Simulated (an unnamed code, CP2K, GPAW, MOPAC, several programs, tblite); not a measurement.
**What each method gives for B₂SbAs (ordering on zincblende)**

An ordered 4-atom cell of B₂SbAs on the zincblende lattice (R3m), relaxed with r2SCAN in the unnamed code, was computed with several methods. It is trigonal, R3m (No. 160); conventional cell a = 3.555 Å, c = 17.436 Å, 15.90 Å³ an atom. As has 4 B at 2.06–2.16 Å; Sb has 4 B at 2.21–2.28 Å; B has 3 As at 2.16 Å and 1 Sb at 2.28 Å; B has 1 As at 2.06 Å and 3 Sb at 2.21 Å. All values are calculated for a non-magnetic cell, which may be hypothetical.

```cif
data_structure
_symmetry_space_group_name_H-M 'R3m:H'
_symmetry_Int_Tables_number 160
_cell_length_a 3.5549
_cell_length_b 3.5549
_cell_length_c 17.4362
_cell_angle_alpha 90.000
_cell_angle_beta 90.000
_cell_angle_gamma 120.000
_cell_volume 190.83
loop_
_atom_site_label
_atom_site_type_symbol
_atom_site_symmetry_multiplicity
_atom_site_Wyckoff_symbol
_atom_site_fract_x
_atom_site_fract_y
_atom_site_fract_z
_atom_site_occupancy
As1 As 3 a 0.00000 0.00000 0.00133 1
Sb1 Sb 3 a 0.33333 0.66667 0.16593 1
B1 B 3 a 0.33333 0.66667 0.29666 1
B2 B 3 a 0.00000 0.00000 0.11942 1
```

Gaps and times are for a single point on this cell; volume and bulk modulus come from each method's own relaxation or energy curve at fixed shape, which is too stiff where a cell has free coordinates or axes. Times are rough, from shared hosts (Arm Neoverse N1), and each method has its own mesh and cell size. A double dagger marks a value from a curve with shape and coordinates held. PM7 (MOPAC), GFN1-xTB (tblite), GFN2-xTB (tblite) treat a cluster of cells at its zone centre, which samples few k points: where these miss a band edge, the gap comes out too large for that reason alone. Gaps from k meshes are read at a limited set of points (mesh, symmetry points, PBE's band edges), so each method's own least gap may be somewhat smaller. xTB and the PM methods were fitted mostly to molecules, and can miss a solid's gap by electronvolts. Minimal bases can be far off for gaps. d marks a direct gap, i an indirect one (no mark: not told apart), a dash a value that wasn't computed or didn't pass its checks.

```csv
method,kind,gap (eV),own volume (Å³/atom),bulk modulus (GPa),atoms computed,processor time
light PBE (260 eV and a coarse mesh),light plane-wave,0.70 i,–,–,4,3.4 s
GFN1-xTB (tblite),tight binding,1.29,14.94‡,137‡,108,–
PBE,semilocal,0.71 i,16.13,111‡,4,21 s
PBE/single zeta (GPAW),small basis,1.52 d,–,–,4,–
GFN2-xTB (tblite),tight binding,2.16,–,–,108,–
PBE/SZV (CP2K),small basis,2.21 d,16.74‡,110‡,4,–
r2SCAN,semilocal,0.84 i,15.90,119‡,4,47 s
PM7 (MOPAC),semi-empirical,7.17,–,–,108,–
PBE/DZVP (CP2K),small basis,0.74 i,16.33‡,109‡,4,–
```

Against r2SCAN (0.84 eV) and with closed or daggered gaps left aside, the nearest gap at the points sampled is that of PBE/DZVP (CP2K) (-0.10 eV) and the farthest that of PM7 (MOPAC) (+6.33 eV). r2SCAN is only a yardstick of convenience: semilocal gaps usually lie below measured ones, which GLLB-SC and hybrids aim to mend.

Volumes against r2SCAN's: PBE +1.4 %.

Runs without a result: GLLB-SC (GPAW) (single point).

No spin-orbit coupling is included; it can move band edges with weight on the heavy atoms by tenths of an eV.
